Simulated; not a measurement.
BaCaTe₂ as one 4-atom ordering (R-3m) on the rocksalt lattice, relaxed with r2SCAN in a PAW code. It is trigonal, R-3m (No. 166); conventional cell a = 4.748 Å, c = 23.337 Å, 37.96 Å³ an atom. Around Ca lie 6 Te at 3.25 Å; around Ba lie 6 Te at 3.48 Å; around Te lie 3 Ca at 3.25 Å and 3 Ba at 3.48 Å.

The axes x, y and z are those of this cell:
```xyz
4
Lattice="2.3739 1.3706 7.7791 -2.3739 1.3706 7.7791 0.0000 -2.7411 7.7791" Properties=species:S:1:pos:R:3 pbc="T T T"
Ca    2.3739    1.3706    7.7791
Ba    0.0000    0.0000   11.6686
Te    0.0000    0.0000    6.0323
Te    0.0000    0.0000   17.3049
```

Unstrained: With PBE the valence top lies at Γ and the conduction bottom at F, 1.488 eV higher; the smallest vertical gap, at F, is 2.179 eV. The r2SCAN gap is indirect, 1.855 eV (Γ to F), below the direct gap of 2.560 eV at F. HSE06 gives an indirect gap of 2.197 eV, from Γ to F; the least direct gap is 2.973 eV at F. Meshes: PBE 6×6×6, r2SCAN 6×6×6, HSE06 4×4×4. Strains are changes of length per length. After each strain the atoms were relaxed again with r2SCAN within the symmetry that the strain leaves, so tilts or polar shifts that break it weren't tested; points keep the names that they have in the unstrained zone. Spin-unpolarised throughout. Whether this structure exists isn't addressed.

(1) Apply uniaxial -2.05 % along z, other directions held. How far does the gap move, against the unstrained cell?

Answers

(1) PBE: the gap goes from 1.488 to 1.386 eV (-0.102 eV); with r2SCAN the top three valence levels at Γ, grouped 1+2 from the top over 81 meV, become 1+2 over 178 meV. r2SCAN: the gap goes from 1.855 to 1.751 eV (-0.104 eV). The r2SCAN energy rises by 3.0 meV an atom.

Spin-orbit coupling is left out, which matters wherever the heavy atoms make up the band edges.

The splittings at Γ are without spin-orbit coupling, which regroups them where it is of like size or larger.

Wall-clock times with 4 atoms in the input: PBE band structure, 6.8 s on 2 threads; PBE single point, 8.7 s on 4 threads; r2SCAN single point (2 runs), 8.9 to 14 s each on 2 to 4 threads; PBE relaxation, 18 s on 2 threads; r2SCAN relaxation, 20 s on 2 threads; HSE06 single point, 3.1 min on 2 threads. The processor wasn't recorded. This isn't a like-for-like benchmark. The program was a development build.
